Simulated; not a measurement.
Method: DFT PBE, scalar-relativistic, plane waves, PAW. Settings: cutoff 420 eV, Γ-centred meshes spaced at most about 0.3 Å⁻¹, and about 0.25 Å⁻¹ or finer for metals (2π included), Gaussian smearing. Collinear spin in cells that started with moments and kept them past the coarse steps, no spin elsewhere.

Temperature and zero-point effects are left out.

Two forms of MoBr3 were relaxed alike.

A. (site moments Mo 3.5 μB)

```
Mo Br
1.0
     6.02098    0.00000    0.00000
    -3.01049    5.21432    0.00000
     0.00000    0.00000    6.01677
Mo Br
1 3
Cartesian
  0.0000 0.0000 3.0084
  3.0105 0.0000 3.0084
  -1.5052 2.6072 3.0084
  1.5052 2.6072 3.0084
```

B. (site moments Mo 3.5 μB)

```
Mo Br
1.0
    -3.03759    3.03759    3.03759
     3.03759   -3.03759    3.03759
     3.03759    3.03759   -3.03759
Mo Br
1 3
Direct
  0.00000 0.00000 0.00000
  0.00000 0.50000 0.50000
  0.50000 0.00000 0.50000
  0.50000 0.50000 0.00000
```

**Question.** Which would you expect to be lower, and how large is the difference?

**Answer.** B is lower, by 67 meV/atom. A has space group P6/mmm (No. 191), 47.2 Å³/atom and no gap on its mesh; B has space group Im-3m (No. 229), 28.0 Å³/atom and no gap. Counting Br atoms around Mo (those within 1.25 times the shortest such distance or 1.15 times the sum of covalent radii, 1.27 where that leaves under three), A and B both have Mo 6. Even the lower one lies +0.73 eV/atom against the reference forms of the elements (uncorrected), so neither is stable at this level. Both come from invented guesses. A third cell relaxed alike, in Fm-3m, lies 99 meV/atom below the lower of the two. The part of the Crystallography Open Database at hand lists MoBr3 in space group No. 59, which no cell shown has.

Weakly bound directions are ill-defined at this level, which has no dispersion term (P6/mmm), and this can change margins and order among such cells. Another magnetic order may lie lower. Cells relaxed within their symmetry can be saddle points.

Cost: 3 of the runs behind this (PBE cell relaxation; inputs of 4 atoms) took 2.2 to 6.1 min of wall time each, on one thread of Intel Xeon at 2.5 GHz (Skylake/Cascade Lake). Launch command: `dft run input.yaml --threads 1 --pin off --max-ram 2560MiB --backend cpu --events-out ev --progress --plain --runs-dir out`. The hosts were shared, and the program was a development build.
